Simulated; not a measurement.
Level of theory: DFT PBE, scalar-relativistic, plane waves, PAW. All cells share a 420 eV cutoff and Γ-centred k meshes spaced at most about 0.3 Å⁻¹ (about 0.25 or finer for metals, 2π included). No spin polarisation.

Formation energies are uncorrected and refer to the elements' standard structures at the same level.

Temperature and zero-point effects are left out. Only the structures computed here compete, so a lower one can exist. These runs have no spin–orbit coupling, which can matter for W. The reference form of C is held partly by dispersion forces, which this level lacks.

A search for Nb₃WC₄ gave 6 distinct relaxed structures. Coordination counts C atoms around Nb and W (those within 1.25 times the shortest such distance or 1.15 times the sum of covalent radii, 1.27 where that leaves under three). Cells relaxed within their symmetry can be saddle points.

Question: Which structure of Nb₃WC₄ came out lowest?

Answer: The one with space group P6_3/mmc (No. 194), reached from: a cell proposed by chemical analogy. It has a = 3.119 Å, c = 20.969 Å, 11.0 Å³/atom, no gap on the mesh. Nb on a site of symmetry -3m is surrounded by 6 C at 2.24 Å; Nb on a site of symmetry 3m has 6 C at 2.20–2.27 Å, 9 Nb at 3.12–3.15 Å and 3 W at 3.21 Å; around W lie 6 C at 2.21 Å, 6 W at 3.12 Å and 6 Nb at 3.21 Å; C on its first site has 6 Nb at 2.20–2.24 Å; 1 more site not described. Its energy over the elements is −0.37 eV/atom. It lies below the elements, which doesn't yet make it stable against other compounds or structures. An observed structure of this formula, if there is one, may be missing.

```xyz
16
Lattice="3.1189 0.0000 0.0000 -1.5594 2.7010 0.0000 0.0000 0.0000 20.9693" Properties=species:S:1:pos:R:3 pbc="T T T"
Nb    0.0000    0.0000   10.4846
Nb    0.0000    1.8007    7.8968
Nb    0.0000    1.8007    2.5879
Nb    0.0000    0.0000    0.0000
Nb    1.5594    0.9003   13.0725
Nb    1.5594    0.9003   18.3814
W     1.5594    0.9003    5.2423
W     0.0000    1.8007   15.7270
C     0.0000    1.8007   11.8131
C     1.5594    0.9003    9.1562
C     0.0000    0.0000    6.5155
C     0.0000    0.0000    3.9692
C     0.0000    1.8007   19.6409
C     1.5594    0.9003    1.3284
C     0.0000    0.0000   14.4538
C     0.0000    0.0000   17.0001
```

Question: How much higher is the P4/mmm structure with 11.1 Å³/atom and coordination Nb 6, W 6 (reached from: a cell proposed by chemical analogy)?

Answer: 29 meV/atom. It has no gap on its mesh.

Question: How much higher is the Cmmm structure with 11.1 Å³/atom and coordination Nb 6, W 6 (reached from: CaCd3O4 type (Cmmm))?

Answer: 15 meV/atom. It has no gap on its mesh.

Some candidate types were left out of the draw beforehand, so a known form may be missing.
